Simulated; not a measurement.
Molecular dynamics on a 2×3×1 supercell (24 atoms) of CdCAs₂ (ordering on zincblende), relaxed with r2SCAN. Forces come from PBE: constant energy and volume (NVE), velocities drawn at 2200 K, steps of 2 fs. Classical nuclei, no spin polarisation; a few dozen steps show the first response, not equilibrium. The structure comes from a prototype and may be hypothetical.

```yaml
crystal:
  lattice:
    - [5.9951222088, 0.0, 0.0]
    - [0.0, 8.9926833132, 0.0]
    - [0.0, 0.0, 9.1359388305]
  atoms:
    - { symbol: Cd, position: [0.0, 0.0, 0.0] }
    - { symbol: As, position: [0.0, 0.1666666667, 0.3603164593] }
    - { symbol: C, position: [0.25, 0.1666666667, 0.5] }
    - { symbol: As, position: [0.25, 0.0, 0.6396835407] }
    - { symbol: Cd, position: [0.0, 0.3333333333, 0.0] }
    - { symbol: As, position: [0.0, 0.5, 0.3603164593] }
    - { symbol: C, position: [0.25, 0.5, 0.5] }
    - { symbol: As, position: [0.25, 0.3333333333, 0.6396835407] }
    - { symbol: Cd, position: [0.0, 0.6666666667, 0.0] }
    - { symbol: As, position: [0.0, 0.8333333333, 0.3603164593] }
    - { symbol: C, position: [0.25, 0.8333333333, 0.5] }
    - { symbol: As, position: [0.25, 0.6666666667, 0.6396835407] }
    - { symbol: Cd, position: [0.5, 0.0, 0.0] }
    - { symbol: As, position: [0.5, 0.1666666667, 0.3603164593] }
    - { symbol: C, position: [0.75, 0.1666666667, 0.5] }
    - { symbol: As, position: [0.75, 0.0, 0.6396835407] }
    - { symbol: Cd, position: [0.5, 0.3333333333, 0.0] }
    - { symbol: As, position: [0.5, 0.5, 0.3603164593] }
    - { symbol: C, position: [0.75, 0.5, 0.5] }
    - { symbol: As, position: [0.75, 0.3333333333, 0.6396835407] }
    - { symbol: Cd, position: [0.5, 0.6666666667, 0.0] }
    - { symbol: As, position: [0.5, 0.8333333333, 0.3603164593] }
    - { symbol: C, position: [0.75, 0.8333333333, 0.5] }
    - { symbol: As, position: [0.75, 0.6666666667, 0.6396835407] }
kpoints:
  mp_grid: { grid: [2, 2, 2] }
hamiltonian:
  xc: pbe
scf:
  occupations: { method: fermi_dirac, width: 0.19 }
md:
  ensemble: nve
  temperature: 2200
  timestep: 2.0
  n_steps: 30
  initial_velocities: maxwell_boltzmann
  seed: 9606
```

Run as `dft run input.yaml --threads 4 --pin off --max-ram 3686MiB --backend cpu --events-out ev --progress --plain --runs-dir out`. It ended after 7.6 min on 4 threads of Arm Neoverse N1, on a shared host; peak host memory 2.7 GiB.

```csv
step,t (fs),T (K),free energy F from step 0 (meV/atom),kinetic energy (meV/atom),largest force (eV/Å)
0,0,2200,0.0,272.5,0.30
1,2,2150,6.3,266.3,1.19
2,4,2009,24.0,248.8,2.40
3,6,1811,49.0,224.3,3.55
4,8,1605,74.9,198.8,4.43
5,10,1442,95.3,178.7,4.88
6,12,1357,105.8,168.1,4.79
7,14,1354,106.0,167.8,4.23
8,16,1412,98.6,174.9,3.48
9,18,1497,87.9,185.4,3.06
10,20,1579,77.6,195.6,2.73
11,22,1638,70.2,202.9,2.73
12,24,1663,67.1,206.0,2.70
13,26,1649,68.9,204.2,2.52
14,28,1595,75.5,197.6,2.64
15,30,1507,86.6,186.6,2.68
16,32,1391,100.9,172.3,2.63
17,34,1260,117.3,156.1,3.18
18,36,1128,133.8,139.7,3.85
19,38,1009,148.6,125.0,4.38
20,40,917,160.1,113.6,4.67
21,42,862,166.9,106.8,4.61
```

The temperature goes from 2200 K to 862 K in 42 fs. The atoms start on their lattice sites with kinetic energy alone, so much of it first passes into potential energy. The conserved energy stays within 1.46 meV an atom. By the last step the atoms have moved 0.27 Å in the root mean square, the drift of the whole cell taken out, 0.43 Å at most. The job's limit cut the run after 21 of 30 steps.

Positions (Å) and forces (eV/Å) at step 21:
```
Cd  -0.268   0.173  -0.016     1.489   0.059  -0.020
As  -0.345   1.763   3.308     1.855  -0.588   0.186
C    1.541   1.500   4.704    -1.841  -1.308  -0.909
As   1.855   0.029   5.939    -0.364  -1.756  -0.220
Cd   0.027   3.111   0.002     0.758  -0.173   0.057
As   0.011   4.376   3.406    -0.345   0.149  -0.263
C    1.465   4.180   4.628     1.670   2.729   0.134
As   1.384   2.871   5.984     0.647   0.157   0.328
Cd  -0.073   5.934   0.014     0.200   0.359   0.078
As   0.095   7.683   3.272     0.176  -0.639   0.024
C    1.380   7.279   4.751     1.266   2.520  -1.464
As   1.680   5.866   5.918     0.003  -1.300   0.158
Cd   3.164  -0.139   0.001    -1.415   0.689  -0.056
As   2.741   1.285   3.191     0.890   0.750   0.810
C    4.239   1.580   4.620     0.429  -1.122  -0.642
As   4.651  -0.147   5.682    -1.623   0.872  -0.793
Cd   3.279   2.977   0.016    -0.701   0.001   0.066
As   3.210   4.412   3.330    -4.165  -0.097  -1.981
C    4.399   4.501   4.652     2.685   0.970   2.036
As   4.320   3.066   5.888    -0.416  -1.087   1.079
Cd   2.994   6.187  -0.104    -0.271  -0.931   0.056
As   2.902   7.278   3.041    -0.391  -0.075   0.955
C    4.446   7.381   4.193    -0.181   0.671   2.244
As   4.360   6.182   5.966    -0.355  -0.852  -1.863
```
